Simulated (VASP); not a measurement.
**BaF2 in VASP 6.6.1, single-point calculation**

INCAR

```
LWAVE = .FALSE.
GGA = PE
ISIF = 2
ISMEAR = -1
IBRION = -1
PREC = Accurate
LREAL = .FALSE.
NELM = 120
LCHARG = .FALSE.
SIGMA = 0.02
NBANDS = 19
LASPH = .TRUE.
ENCUT = 600
NSW = 0
EDIFF = 1E-7
```

KPOINTS

```
KPOINTS created by Atomic Simulation Environment
0
Gamma
8 8 8
0 0 0
```

POSCAR

```
Ba F
 1.0000000000000000
    -0.0000000000000000    3.0971637718237388    3.0971637718237388
     3.0971637718237388   -0.0000000000000000    3.0971637718237388
     3.0971637718237388    3.0971637718237388   -0.0000000000000000
 Ba  F
   1   2
Cartesian
  0.0000000000000000 -0.0000000000000000 -0.0000000000000000
  1.5485818859118694  1.5485818859118694  1.5485818859118694
  4.6457456577356080  4.6457456577356080  4.6457456577356080
```

The recommended PBE PAW datasets give the neutral cell 24 valence electrons.

Command

```
mpirun -np 1 vasp_std
```

OSZICAR

```
N       E                     dE             d eps       ncg     rms          rms(c)
DAV:   1     0.158365571007E+03    0.15837E+03   -0.14209E+04  1102   0.132E+03
DAV:   2    -0.108153401020E+02   -0.16918E+03   -0.16385E+03  1402   0.273E+02
DAV:   3    -0.187472958478E+02   -0.79320E+01   -0.79019E+01  1364   0.600E+01
DAV:   4    -0.188712135120E+02   -0.12392E+00   -0.12378E+00  1384   0.725E+00
DAV:   5    -0.188742089361E+02   -0.29954E-02   -0.29952E-02  1262   0.855E-01    0.857E+00
DAV:   6    -0.170899411366E+02    0.17843E+01   -0.75529E+00  1150   0.214E+01    0.425E+00
DAV:   7    -0.170829080137E+02    0.70331E-02   -0.28340E-01  1228   0.408E+00    0.221E+00
DAV:   8    -0.171007037778E+02   -0.17796E-01   -0.64913E-02  1122   0.274E+00    0.310E-01
DAV:   9    -0.171068536305E+02   -0.61499E-02   -0.11527E-02  1205   0.765E-01    0.139E-01
DAV:  10    -0.171098928470E+02   -0.30392E-02   -0.32982E-03  1172   0.387E-01    0.394E-02
DAV:  11    -0.171098849063E+02    0.79407E-05   -0.20138E-04  1272   0.112E-01    0.222E-02
DAV:  12    -0.171099042023E+02   -0.19296E-04   -0.54605E-05  1147   0.521E-02    0.337E-03
DAV:  13    -0.171099046773E+02   -0.47498E-06   -0.67278E-07  1242   0.660E-03    0.164E-03
DAV:  14    -0.171099052810E+02   -0.60366E-06   -0.28770E-07  1176   0.405E-03    0.374E-04
DAV:  15    -0.171099052970E+02   -0.16032E-07   -0.20477E-08   968   0.111E-03
   1 F= -.17109905E+02 E0= -.17109905E+02  d E =-.100167E-10
```

From OUTCAR

```
k-points           NKPTS =     29   k-points in BZ     NKDIM =     29   number of bands    NBANDS=     19

   NELECT =      24.0000    total number of electrons

   dimension x,y,z NGX =    36 NGY =   36 NGZ =   36
   dimension x,y,z NGXF=    72 NGYF=   72 NGZF=   72

  energy-cutoff  :      600.00
  volume of cell :       59.42
      direct lattice vectors                 reciprocal lattice vectors
     0.000000000  3.097163772  3.097163772    -0.161438024  0.161438024  0.161438024
     3.097163772  0.000000000  3.097163772     0.161438024 -0.161438024  0.161438024
     3.097163772  3.097163772  0.000000000     0.161438024  0.161438024 -0.161438024

 k-points in reciprocal lattice and weights: KPOINTS created by Atomic Simulation Env
   0.00000000  0.00000000  0.00000000       0.002
   0.12500000  0.00000000  0.00000000       0.016
   0.25000000  0.00000000  0.00000000       0.016
   0.37500000  0.00000000  0.00000000       0.016
   0.50000000  0.00000000  0.00000000       0.008
   0.12500000  0.12500000  0.00000000       0.012
   0.25000000  0.12500000  0.00000000       0.047
   0.37500000  0.12500000  0.00000000       0.047
   ...

 E-fermi :  -1.6044

 k-point     1 :       0.0000    0.0000    0.0000
  band No.  band energies     occupation
      1     -25.1528      2.00000
      2     -20.9986      2.00000
      3     -20.9463      2.00000
      4      -9.9862      2.00000
      5      -9.9862      2.00000
      6      -9.9862      2.00000
      7      -3.5644      2.00000
      8      -3.5644      2.00000
      9      -3.5644      2.00000
     10      -2.1404      2.00000
     11      -2.1404      2.00000
     12      -2.1404      2.00000
     13       4.7154      0.00000
     14       7.1296      0.00000
     15       7.1296      0.00000
     16       9.3472      0.00000
     17       9.3472      0.00000
     18       9.3472      0.00000
     19      13.4026      0.00000

 k-point     2 :       0.1250    0.0000    0.0000
  band No.  band energies     occupation
      1     -25.1230      2.00000
      2     -21.0143      2.00000
      3     -20.9833      2.00000
      4     -10.0147      2.00000
      5     -10.0107      2.00000
      6     -10.0107      2.00000
      7      -3.4979      2.00000
      8      -3.4979      2.00000
      9      -3.3996      2.00000
     10      -2.2507      2.00000
     11      -2.1622      2.00000
     12      -2.1622      2.00000
     13       5.0685      0.00000
     14       7.1202      0.00000
     15       7.1202      0.00000
     16       9.1586      0.00000
     17       9.3607      0.00000
     18       9.3607      0.00000
     19      12.7337      0.00000

 k-point     3 :       0.2500    0.0000    0.0000
  band No.  band energies     occupation
      1     -25.0485      2.00000
      2     -21.0936      2.00000
      3     -21.0339      2.00000
      4     -10.0764      2.00000
      5     -10.0683      2.00000
      6     -10.0683      2.00000
      7      -3.3444      2.00000
      8      -3.3444      2.00000
      9      -2.9988      2.00000
     10      -2.4766      2.00000
     11      -2.2052      2.00000
     12      -2.2052      2.00000
     13       5.8796      0.00000
     14       7.1108      0.00000
     15       7.1108      0.00000
     16       8.7407      0.00000
     17       9.4104      0.00000
     18       9.4104      0.00000
     19      11.7209      0.00000

 ...

  Total        0.9130349      0.9130349      0.9130349      0.0000000      0.0000000     -0.0000000
  in kB       24.6192856     24.6192856     24.6192856      0.0000000      0.0000000     -0.0000000
  external PRESSURE =      24.6192856 kB  Pullay stress =       0.0000000 kB

 POSITION                                       TOTAL-FORCE (eV/Angst)
 -----------------------------------------------------------------------------------
      0.00000      0.00000      0.00000        -0.000000      0.000000      0.000000
      1.54858      1.54858      1.54858         0.000000      0.000000      0.000000
      4.64575      4.64575      4.64575        -0.000000     -0.000000     -0.000000
 -----------------------------------------------------------------------------------
    total drift:                                0.000000      0.000000      0.000000

  FREE ENERGIE OF THE ION-ELECTRON SYSTEM (eV)
  ---------------------------------------------------
  free  energy   TOTEN  =       -17.1099052970 eV

  energy  without entropy=      -17.1099052970  energy(sigma->0) =      -17.10990530
```

It converged. Results: gap between bands v and c on the k mesh 6.78 eV; least direct gap on the k mesh 6.86 eV; pressure 2.5 GPa. Band v is the last that the valence electrons fill when counted band by band, and c is the next.

On sound settings PBE gives a gap of 6.77 eV on its mesh and a pressure of 2.5 GPa for the intended cell.

The run took about 34 s on one core of a shared host (Intel Xeon Platinum 8488C) and held 0.2 GiB at most.
